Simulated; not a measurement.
**Relaxing silver (A15)**

Theory: DFT, PBE, plane waves (420 eV) with PAW, scalar-relativistic.

k-point mesh 5×5×5, Fermi-Dirac smearing 0.1 eV, no spin polarisation. Cell and atoms relax.

Starting structure:

```cif
data_structure
_symmetry_space_group_name_H-M 'P 1'
_symmetry_Int_Tables_number 1
_cell_length_a 5.1483
_cell_length_b 5.1483
_cell_length_c 5.1483
_cell_angle_alpha 90.000
_cell_angle_beta 90.000
_cell_angle_gamma 90.000
_cell_volume 136.45
loop_
_atom_site_label
_atom_site_type_symbol
_atom_site_fract_x
_atom_site_fract_y
_atom_site_fract_z
_atom_site_occupancy
Ag1 Ag 0.00000 0.00000 0.00000 1
Ag2 Ag 0.50000 0.50000 0.50000 1
Ag3 Ag 0.25000 0.00000 0.50000 1
Ag4 Ag 0.75000 0.00000 0.50000 1
Ag5 Ag 0.50000 0.25000 0.00000 1
Ag6 Ag 0.50000 0.75000 0.00000 1
Ag7 Ag 0.00000 0.50000 0.25000 1
Ag8 Ag 0.00000 0.50000 0.75000 1
```

The pressure at the start is 8.1 GPa. By how much does the volume change?

From 17.06 to 18.43 Å³ per atom, 8.0 %. The final cell has a = 5.282 Å.

How much energy does the relaxation gain?

31.6 meV per atom.

Path of the relaxation (the plane waves are chosen anew near the end, which can shift the energy a little):

```csv
step,E − E(final) (meV/atom),V (Å³/atom),P (GPa),max force (eV/Å)
0,31.61,17.057,8.11,0.000
1,17.90,19.594,-4.35,0.000
2,1.09,18.626,-0.88,0.000
3,0.45,18.395,0.14,0.000
4,0.45,18.425,0.00,0.000
5,0.00,18.425,-0.03,0.000
```

The PBE relaxation behind this (8 atoms in its input) took 32 s of wall time on 2 threads (processor not recorded). The program was a development build.
